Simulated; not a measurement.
# CuSe (NiAs type): equation of state

The task here is to estimate one member of a computed series from the others.

Program: an electronic-structure code. Level of theory: DFT PBE, scalar-relativistic, plane waves, PAW. These are calculated values, not measurements.

4 further runs of the same task are left out: 1 that didn't finish, 3 set aside as unsound or not needed. Runs told in other sessions of the task aren't counted.

## Starting point

It takes space group P6_3/mmc (No. 194, hexagonal). The conventional cell has a = 3.870 Å, b = 3.870 Å, c = 5.301 Å, α = 90.00°, β = 90.00°, γ = 120.00°. Cu (site symmetry -3m) has 6 Se at 2.60 Å and 2 Cu at 2.65 Å in its first shell of neighbours. Se (site symmetry -6m2) is surrounded by 6 Cu at 2.60 Å.

As a file:

```cif
data_structure
_symmetry_space_group_name_H-M 'P 1'
_symmetry_Int_Tables_number 1
_cell_length_a 3.8695
_cell_length_b 3.8695
_cell_length_c 5.3013
_cell_angle_alpha 90.000
_cell_angle_beta 90.000
_cell_angle_gamma 120.000
_cell_volume 68.74
loop_
_atom_site_label
_atom_site_type_symbol
_atom_site_fract_x
_atom_site_fract_y
_atom_site_fract_z
_atom_site_occupancy
Cu1 Cu 0.00000 0.00000 0.00000 1
Cu2 Cu 0.00000 0.00000 0.50000 1
Se1 Se 0.33333 0.66667 0.25000 1
Se2 Se 0.66667 0.33333 0.75000 1
```

An earlier run at PBE left this cell at 17.186 Å³/atom and 0.03 GPa (10×10×6 mesh).

Volume factors to run: 0.980, 1.020, 0.960, 1.040, 1.070, 1.100, 0.945.

Set-up of the first run:

Input file input.yaml:

```yaml
crystal:
  lattice:
    - [3.843558146, 0.0, 0.0]
    - [-1.921779073, 3.3286189954, 0.0]
    - [0.0, 0.0, 5.2657085943]
  atoms:
    - { symbol: Cu, position: [0.0, 0.0, 0.0], spin: 0.05 }
    - { symbol: Cu, position: [0.0, 0.0, 0.5], spin: 0.05 }
    - { symbol: Se, position: [0.3333333333, 0.6666666667, 0.25] }
    - { symbol: Se, position: [0.6666666667, 0.3333333333, 0.75] }
basis:
  ecutwfc: 420
  ecutrho_ratio: 4
kpoints:
  mp_grid: { grid: [10, 10, 6] }
hamiltonian:
  xc: pbe
scf:
  occupations: { method: gaussian, width: 0.05 }
output:
  forces: true
  stress: true
  eigenvalues: true
  populations: true
magnetization:
  spin_polarized: true
relax:
  f_tol: 0.01
  max_steps: 40
  cell: { stress_tol: 0.1, fix: [volume] }
```

On the command line:

```console
$ dft run input.yaml --threads 2 --pin off --max-ram 2662MiB --backend cpu --events-out ev --progress --plain --runs-dir out
```

Steps of the session up to this table: Scaling the volume by 0.980; Volume × 1.020; Volume × 0.960; Scaling the volume by 1.040; At 1.070 of the relaxed volume; Volume × 1.100; At 0.945 of the relaxed volume.

One of the session's tables, all rows but one given; the rest of the session is left out.

It belongs to the step «The fit». 

| volume (Å³/atom) | energy (meV/atom) | pressure (GPa) |
| --- | --- | --- |
| 16.241 | 16.42 | 5.87 |
| 16.498 | 8.45 | 4.09 |
| 16.842 | ? | ? |
| 17.186 | 0.00 | 0.03 |
| 17.529 | 1.82 | -1.68 |
| 17.873 | 7.08 | -3.19 |
| 18.389 | 20.59 | -5.14 |
| 18.904 | 39.86 | -6.78 |

**Question.** Estimate the row for volume (Å³/atom) = 16.842.

Worked estimate for «energy (meV/atom)». A straight line through the neighbours (16.498, 8.45) and (17.186, 0.00) gives 8.45 + (0.00 − 8.45) × (16.842 − 16.498) / (17.186 − 16.498) = 4.23; a parabola fitted to 4 rows on both sides gives 2.09.

**Answer.** energy (meV/atom): 2.06; pressure (GPa): 1.94. In «energy (meV/atom)» the line misses by +2.17 and the parabola by +0.03.

Caveats from the session: Warnings in the runs' records: seeded moment not kept, stability check not made.

Run times: 8 of the runs behind this (inputs of 4 atoms) took 25 to 51 s of wall time each (median 35 s), on 2 threads of Arm Neoverse V1. The hosts were shared with other jobs. The program was a development build.
